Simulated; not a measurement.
Level of theory: DFT PBE, scalar-relativistic, plane waves, PAW. Settings: cutoff 420 eV, Γ-centred meshes spaced at most about 0.3 Å⁻¹, and about 0.25 Å⁻¹ or finer for metals (2π included), Gaussian smearing. No spin polarisation.

Each guess is relaxed in cell and atoms at zero pressure, on a coarse mesh first where it starts far from rest and then on a converged one. The steps can't lower the symmetry of the start, but it can rise. Energies are static (0 K, no zero-point motion).

Two unrelaxed guesses for Y3Zr2F:

Guess 1.

```yaml
crystal:
  lattice:
    - [5.56140, 0.00000, 0.00000]
    - [-2.78070, 4.81631, 0.00000]
    - [0.00000, 0.00000, 4.06105]
  atoms:
    - { symbol: Y, position: [0.00000, 0.50000, 0.50000] }
    - { symbol: Y, position: [0.50000, 0.00000, 0.50000] }
    - { symbol: Y, position: [0.50000, 0.50000, 0.50000] }
    - { symbol: Zr, position: [0.33333, 0.66667, 0.00000] }
    - { symbol: Zr, position: [0.66667, 0.33333, 0.00000] }
    - { symbol: F, position: [0.00000, 0.00000, 0.00000] }
```

Guess 2.

```yaml
crystal:
  lattice:
    - [5.45479, 0.00000, 0.00000]
    - [-2.72740, 4.72399, 0.00000]
    - [0.00000, 0.00000, 5.30993]
  atoms:
    - { symbol: Y, position: [0.50000, 0.00000, 0.00000] }
    - { symbol: Y, position: [0.00000, 0.50000, 0.00000] }
    - { symbol: Y, position: [0.50000, 0.50000, 0.00000] }
    - { symbol: Zr, position: [0.00000, 0.00000, 0.21694] }
    - { symbol: Zr, position: [0.00000, 0.00000, 0.78306] }
    - { symbol: F, position: [0.00000, 0.00000, 0.50000] }
```

Problem. Where do they end, and which end is lower?

Solution. Guess 2 ends lower, by 0.60 eV/atom. Guess 1: P6/mmm at 18.1 Å³/atom → P6/mmm at 32.6 Å³/atom; Guess 2: P6/mmm at 22.8 Å³/atom → P6/mmm at 41.5 Å³/atom. The shortest distance is 3.11 Å (Y–Zr) in the end of guess 1 and 2.09 Å (Zr–F) in the end of guess 2. End of guess 1. Conventional cell: a = 6.863 Å, c = 4.794 Å. Around Y lie 4 Zr at 3.11 Å, 4 Y at 3.43 Å and 4 F at 4.19 Å; around Zr lie 6 Y at 3.11 Å, 3 Zr at 3.96 Å and 3 F at 3.96 Å; F has 6 Zr at 3.96 Å and 12 Y at 4.19 Å (long against the sum of covalent radii). End of guess 2. Conventional cell: a = 6.511 Å, c = 6.787 Å. Y is surrounded by 4 Y at 3.26 Å and 4 Zr at 3.51 Å; Zr is surrounded by 1 F at 2.09 Å, 1 Zr at 2.60 Å and 6 Y at 3.51 Å; F is surrounded by 2 Zr at 2.09 Å.

Ends held by symmetry can be saddle points. Neither end is the lowest form computed: that has space group R-3m (No. 166) and lies 0.60 eV/atom below the better end. Even the lowest of the cells shown lies +0.13 eV/atom against the elements. Some types were kept out of the candidates beforehand, so the set may lack a known form.
